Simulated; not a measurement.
Lu, dhcp: geometry optimisation

These are results of DFT, LDA (PW92), plane waves (420 eV) with PAW, scalar-relativistic, not measurements. (PAW data from PBE, frozen cores regenerated.)

k-point mesh 10×10×3, Fermi-Dirac smearing 0.1 eV, no spin polarisation. Cell and atoms relax.

Starting structure:

```yaml
crystal:
  lattice:
    - [3.4681188152, 0.0, 0.0]
    - [-1.7340594076, 3.0034789973, 0.0]
    - [0.0, 0.0, 11.3268760505]
  atoms:
    - { symbol: Lu, position: [0.0, 0.0, 0.0] }
    - { symbol: Lu, position: [0.0, 0.0, 0.5] }
    - { symbol: Lu, position: [0.3333333333, 0.6666666667, 0.25] }
    - { symbol: Lu, position: [0.6666666667, 0.3333333333, 0.75] }
hamiltonian:
  xc: lda
  pseudopotentials:
    kind: paw
    paw:
      Lu: "pseudopotentials/Lu.paw"
basis:
  ecutwfc: 420
  fft_grid_basis: typed
kpoints:
  mp_grid: { grid: [10, 10, 3], shift: [0, 0, 0] }
magnetization:
  spin_polarized: false
scf:
  occupations: { method: fermi_dirac, width: 0.1 }
relax:
  max_steps: 60
  f_tol: 0.01
  cell: {}
output:
  write_density: true
  write_potential: true
  elf: true
  volumetric_format: npy
```

**Question.** What cell does the relaxation end in?

**Answer.** P6_3/mmc with a = 3.329 Å, c = 10.695 Å (c/a = 3.213); 25.66 Å³ per atom against 29.50 at the start (-13.0 %).

**Question.** How much energy does the relaxation gain?

**Answer.** 77.3 meV per atom.

Path of the relaxation (the plane waves are chosen anew near the end, which can shift the energy a little):

```csv
step,E − E(final) (meV/atom),V (Å³/atom),P (GPa),max force (eV/Å)
0,77.29,29.496,-5.71,0.000
1,0.26,25.988,-0.66,0.000
2,-0.61,25.588,0.14,0.000
3,-0.63,25.656,0.00,0.000
4,0.00,25.656,-0.03,0.000
```

The run behind this (4 atoms in its input) took 41 s of wall time on 2 threads of Arm Neoverse V1. The host was shared, and the program was a development build.
